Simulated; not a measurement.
## Structure search for ScGa3P2

The calculation used an electronic-structure code, DFT PBE, scalar-relativistic, plane waves, PAW. All cells share a 420 eV cutoff and Γ-centred k meshes spaced at most about 0.3 Å⁻¹ (about 0.25 or finer for metals, 2π included). No spin polarisation.

The zero of energy is the elements' standard structures at the same level; no fitted shifts are applied. The references include black phosphorus.

All energies are static (0 K, no zero-point motion). Larger cells and other orderings weren't all tried, so the list isn't exhaustive. The reference form of P is held partly by dispersion forces, which this level lacks.

Invented guesses were relaxed alike, and ends that match in structure were merged. ΔE counts from the first row. Coordination counts P atoms around Ga and Sc (those within 1.25 times the shortest such distance or 1.15 times the sum of covalent radii; the shortest distance is added where it is long for a bond; a slash parts the counts of unlike sites). The ends were matched against large subsets of the Crystallography Open Database and the Materials Project, so a missing match doesn't prove that a structure is unreported.

| # | reached from | type and space group | atoms | Å³/atom | coordination | ΔE (meV/atom) | gap on mesh (eV) | in databases |
| --- | --- | --- | --- | --- | --- | --- | --- | --- |
| 1 | a relaxed cell, shaken at random and relaxed again | Pmmm (No. 47) | 6 | 18.2 | Sc 4, Ga 4 from 2.7 Å/4 from 2.8 Å | 0 | 0.00 | no match |
| 2 | TlAg3Te2 type (Cmmm) | Cmmm (No. 65) | 6 | 18.6 | Sc 4, Ga 4 from 2.7 Å/4+2 from 2.8 Å | 64 | 0.00 | no match |
| 3 | Mg3HgAu2 type (P4/mmm) | P4/mmm (No. 123) | 6 | 18.6 | Sc 2, Ga 4/8 from 3.1 Å | 193 | 0.00 | no match |
| 4 | NdB2Rh3 type (P6/mmm) | P6/mmm (No. 191) | 6 | 18.0 | Sc 6, Ga 4 from 2.7 Å | 274 | 0.00 | no match |
| 5 | random cell | P4/mmm (No. 123) | 6 | 23.2 | Sc 4, Ga 4 from 2.9 Å/8 from 3.7 Å | 311 | 0.00 | no match |
| 6 | random cell | P6/mmm (No. 191) | 6 | 18.7 | Sc 12 from 3.9 Å, Ga 2 from 2.7 Å/6 from 2.8 Å | 493 | 0.00 | no match |
| 7 | random cell | P6/mmm (No. 191) | 6 | 31.2 | Sc 2, Ga 4 from 3.0 Å | 661 | 0.00 | no match |

The lowest: Space group Pmmm (No. 47), orthorhombic, a = 3.784 Å, b = 3.866 Å, c = 7.478 Å. Around Sc lie 4 Ga at 2.70 Å, 4 P at 2.74 Å and 4 Ga at 3.14 Å; around Ga on a site of symmetry mmm lie 4 Sc at 2.70 Å, 4 P at 2.77 Å and 4 Ga at 3.11 Å; Ga on a site of symmetry mm2 has 1 Ga at 2.54 Å, 4 P at 2.75 Å, 2 Ga at 3.11 Å and 2 Sc at 3.14 Å; around P lie 2 Sc at 2.74 Å and 6 Ga at 2.75–2.77 Å. Its energy over the elements is −0.31 eV/atom. Whether it is stable depends on the other phases of the system, which aren't compared here. An observed structure of this formula, if there is one, may be missing.

```cif
data_structure
_symmetry_space_group_name_H-M 'P 1'
_symmetry_Int_Tables_number 1
_cell_length_a 3.7838
_cell_length_b 3.8658
_cell_length_c 7.4781
_cell_angle_alpha 90.000
_cell_angle_beta 90.000
_cell_angle_gamma 90.000
_cell_volume 109.39
loop_
_atom_site_label
_atom_site_type_symbol
_atom_site_fract_x
_atom_site_fract_y
_atom_site_fract_z
_atom_site_occupancy
Sc1 Sc 0.50000 0.00000 0.50000 1
Ga1 Ga 0.00000 0.50000 0.50000 1
Ga2 Ga 0.50000 0.50000 0.16991 1
Ga3 Ga 0.50000 0.50000 0.83009 1
P1 P 0.00000 0.00000 0.76459 1
P2 P 0.00000 0.00000 0.23541 1
```

The second: Space group Cmmm (No. 65), orthorhombic, a = 3.847 Å, b = 15.101 Å, c = 3.836 Å. Around Sc lie 4 P at 2.70 Å and 4 Ga at 2.72 Å; Ga on a site of symmetry mmm is surrounded by 4 P at 2.71 Å and 4 Sc at 2.72 Å; around Ga on a site of symmetry m2m lie 4 P at 2.83 Å, 2 Ga at 2.90 Å, 2 Ga at 3.30 Å, 2 Sc at 3.31 Å and 2 P at 3.52 Å; P is surrounded by 2 Sc at 2.70 Å and 6 Ga at 2.71–2.83 Å. Counting P atoms around Ga and Sc, the first has Sc 4, Ga 4 from 2.7 Å/4 from 2.8 Å and the second has Sc 4, Ga 4 from 2.7 Å/4+2 from 2.8 Å. Shaken at random and relaxed again, row 2 falls into row 1, 64 meV/atom lower, so it is a saddle point or a shallow minimum. Cells without such a test can be saddle points.

```yaml
crystal:
  lattice:
    - [1.92347, -7.55036, 0.00000]
    - [1.92347, 7.55036, 0.00000]
    - [0.00000, 0.00000, 3.83581]
  atoms:
    - { symbol: Sc, position: [0.00000, 0.00000, 0.00000] }
    - { symbol: Ga, position: [0.50000, 0.50000, 0.50000] }
    - { symbol: Ga, position: [0.32178, 0.67822, 0.00000] }
    - { symbol: Ga, position: [0.67822, 0.32178, 0.00000] }
    - { symbol: P, position: [0.12615, 0.87384, 0.50000] }
    - { symbol: P, position: [0.87384, 0.12615, 0.50000] }
```

Some candidate types were left out of the draw beforehand, so a known form may be missing.
